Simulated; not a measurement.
Cu Kα1 powder pattern (kinematic, no thermal factors).
```json
{"2θ (°)": "17.41", "relative intensity": "14"}
{"2θ (°)": "29.34", "relative intensity": "100"}
{"2θ (°)": "32.79", "relative intensity": "25"}
{"2θ (°)": "37.36", "relative intensity": "5"}
{"2θ (°)": "38.40", "relative intensity": "6"}
{"2θ (°)": "42.76", "relative intensity": "22"}
{"2θ (°)": "47.92", "relative intensity": "12"}
{"2θ (°)": "48.91", "relative intensity": "5"}
{"2θ (°)": "49.75", "relative intensity": "25"}
{"2θ (°)": "51.37", "relative intensity": "29"}
{"2θ (°)": "54.02", "relative intensity": "5"}
{"2θ (°)": "56.43", "relative intensity": "13"}
{"2θ (°)": "57.95", "relative intensity": "12"}
{"2θ (°)": "59.67", "relative intensity": "1"}
{"2θ (°)": "60.87", "relative intensity": "7"}
{"2θ (°)": "64.65", "relative intensity": "14"}
{"2θ (°)": "65.35", "relative intensity": "4"}
{"2θ (°)": "65.45", "relative intensity": "5"}
{"2θ (°)": "66.85", "relative intensity": "5"}
{"2θ (°)": "68.74", "relative intensity": "6"}
{"2θ (°)": "71.46", "relative intensity": "5"}
{"2θ (°)": "77.76", "relative intensity": "5"}
{"2θ (°)": "79.38", "relative intensity": "5"}
{"2θ (°)": "80.87", "relative intensity": "3"}
{"2θ (°)": "81.59", "relative intensity": "1"}
{"2θ (°)": "84.48", "relative intensity": "1"}
{"2θ (°)": "85.73", "relative intensity": "2"}
{"2θ (°)": "89.50", "relative intensity": "7"}
```

The pattern is computed from a structure relaxed with the program, DFT PBE, scalar-relativistic, plane waves, PAW. No spin polarisation. Its elements are F, O, Sc.

Question: Give the structure.

Answer: ScOF.
Space group Cmme (No. 67). a = 5.276 Å, b = 5.458 Å, c = 5.088 Å, α = 90.00°, β = 90.00°, γ = 90.00°
```csv
atom,site,symmetry,x,y,z
Sc,4g,mm2,0.5000,0.2500,0.6840
O,4b,222,0.7500,0.0000,0.5000
F,4e,.2/m.,0.2500,0.2500,0.0000
```

A pattern alone doesn't exclude other cells with like lines; this is the one computed.

The structure comes from a generated guess; another structure or a mixture of phases may lie lower.

Wall time of the runs with 6 atoms in the input, where recorded: PBE cell relaxation, 4.6 s; PBE single point, 15 s. They ran on 4 threads of AMD EPYC 7R43 (Zen 3). Launch command: `dft run input.yaml --threads 4 --pin off --max-ram 8192MiB --backend cpu --events-out ev --progress --plain --runs-dir out`. This isn't a like-for-like benchmark. The hosts were shared, so the times are rough. The program was a development build.
